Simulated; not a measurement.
Input

```yaml
crystal:
  lattice:
    - [0.0, 5.8693015686, 5.8693015686]
    - [5.8693015686, 0.0, 5.8693015686]
    - [5.8693015686, 5.8693015686, 0.0]
  atoms:
    - { symbol: Cs, position: [0.125, 0.125, 0.125] }
    - { symbol: Cs, position: [0.875, 0.875, 0.875] }
hamiltonian:
  xc: rpbe
  pseudopotentials:
    kind: paw
    paw:
      Cs: "pseudopotentials/Cs.paw"
basis:
  ecutwfc: 420
  fft_grid_basis: typed
kpoints:
  mp_grid: { grid: [5, 5, 5], shift: [0, 0, 0] }
magnetization:
  spin_polarized: false
scf:
  occupations: { method: fermi_dirac, width: 0.1 }
  lower_state_search: "off"
output:
  stress: true
```

Terminal output

```
Engine: dft, x86_64-unknown-linux-gnu
Pseudopotentials: kind: paw
Pseudopotential: Cs, paw, valence charge 9, recommended cutoff 420 eV (normal) 
Functional definition: RPBE
  parameter kappa = 0.804
  parameter beta = 0.06672455060314922
  exchange = rpbe_x(kappa = kappa, mu = beta*pi^2/3)
  correlation = pbe_c(beta = beta)
Crystal: 2 atoms, lattice volume = 404.380 Å³
Basis set: ecut = 420 eV, 7823 PW (Γ)
Bands: 13, of which v1, the nominal top of the filled ones, is band 9 counted from 1 (8 counted from 0)
Symmetry: 48 space group operations
Space group: Fd-3m (ITA 227), of the structure as read, at distance tolerance 7.4e-5 Å
k-points: 10 of 125
Non-local potential: Cs, projectors of the file, l = 0: 3, l = 1: 2, l = 2: 2, l = 3: 2
PAW form: soft (Blöchl's): semilocal exchange-correlation on the pseudo side does not see the compensation charge
PAW frozen core: Cs, regenerated for the run's functional, and the local potential with it (the file was generated under x = pbe(κ = 0.804, μ = 0.2195149727645171), c = pbe(β = 0.06672455060314922))
PAW one-centre angular grid: Cs, 194 points (default); XC on 64 Gauss nodes
Initial density: superposition of atomic densities (neutral atoms: chi_scale 0, normalization atom), corrected by the library's trained network
Initial wavefunctions: pseudopotential atomic-orbital guess
Functional: x = rpbe, c = pbe(β = 0.06672455060314922)
SCF iter   1: F=—  HF=-11360.396168 eV  |F-HF|=—  |Δ(HF+E_count)|=         —  Δρ=6.66e-4  dr2=4.66e-3  ethr=1.77e-3  ⟨swp⟩=6.3  Hψ=850  notcnv=0
SCF iter   2: F=—  HF=-11360.400324 eV  |F-HF|=—  |Δ(HF+E_count)|=   4.16e-3  Δρ=4.05e-4  dr2=2.83e-3  ethr=2.59e-5  ⟨swp⟩=3.0  Hψ=311  notcnv=0
SCF iter   3: F=—  HF=-11360.405077 eV  |F-HF|=—  |Δ(HF+E_count)|=   4.75e-3  Δρ=2.00e-4  dr2=1.27e-3  ethr=1.57e-5  ⟨swp⟩=2.0  Hψ=163  notcnv=0
SCF iter   4: F=—  HF=-11360.406196 eV  |F-HF|=—  |Δ(HF+E_count)|=   1.12e-3  Δρ=1.59e-4  dr2=5.66e-4  ethr=7.03e-6  ⟨swp⟩=2.8  Hψ=217  notcnv=0
SCF iter   5: F=—  HF=-11360.407363 eV  |F-HF|=—  |Δ(HF+E_count)|=   1.17e-3  Δρ=1.34e-4  dr2=2.14e-4  ethr=3.14e-6  ⟨swp⟩=3.0  Hψ=243  notcnv=0
SCF iter   6: F=—  HF=-11360.407425 eV  |F-HF|=—  |Δ(HF+E_count)|=   6.27e-5  Δρ=4.95e-5  dr2=1.25e-5  ethr=1.19e-6  ⟨swp⟩=2.9  Hψ=221  notcnv=0
SCF iter   7: F=—  HF=-11360.407485 eV  |F-HF|=—  |Δ(HF+E_count)|=   5.93e-5  Δρ=1.27e-5  dr2=3.39e-6  ethr=6.92e-8  ⟨swp⟩=2.6  Hψ=233  notcnv=0
SCF iter   8: F=—  HF=-11360.407486 eV  |F-HF|=—  |Δ(HF+E_count)|=   1.72e-6  Δρ=2.33e-6  dr2=1.26e-7  ethr=1.88e-8  ⟨swp⟩=2.7  Hψ=200  notcnv=0
SCF iter   9: F=-11360.407486 eV  HF=-11360.407486 eV  |F-HF|=2.15e-9  |Δ(HF+E_count)|=   7.90e-8  Δρ=4.64e-7  dr2=3.84e-9  ethr=5.56e-10  ⟨swp⟩=5.5  Hψ=469  notcnv=0
SCF 1 converged in 9 iterations: F = -11360.407486 eV  dr2 = 3.84e-9
SCF converged after 9 iterations
Free energy (F): -11360.407486 eV
Harris-Foulkes:  -11360.407486 eV  (|F-HF|=2.15e-9)
Internal energy: -11360.338258 eV  (E = F + TS)
E sigma→0 (E₀):  -11360.372872 eV
Entropy (-TS):   -0.069229 eV (-34.614 meV/atom)
Fermi energy:    0.565108 eV
--- Per-component energies (eV) ---
  E_band       = -222.783499
  E_kinetic    = 280.830190
  E_local      = -1060.806637  (includes V_loc(G=0)·N_el)
  E_nonlocal   = 59.442942
  E_hartree    = 393.121228
  E_xc         = -346.142125
  E_vxc        = -248.035281  (∫ρ·V_xc dr)
  E_paw        = -10151.435337  (= ΣΔE_a)
  E_vpaw       = -40.456204  (= ΣTr[D̂ρ^β])
  E_aug_tail   = -0.000003  (compensation charges beyond the density's cutoff)
  E_ewald      = -535.243119
  E_core_change = -0.105398  (= ΣΔE_core)
  E_smearing   = -0.069229  (= −TS)
  E_closure    = -0.000000  (closes the sum)
  Σ components = -11360.407486   (vs F -11360.407486, Δ=0.00e0)
--- Stress (GPa, compression-positive) ---
        0.038452       0.000000      -0.000000
        0.000000       0.038452       0.000000
       -0.000000       0.000000       0.038452
  P = ⅓ Tr σ = 0.0385 GPa (0.385 kbar)
```

The RPBE equation of state behind this (2 atoms in its input) took 1.1 s on 2 threads (processor not recorded). The program was a development build.
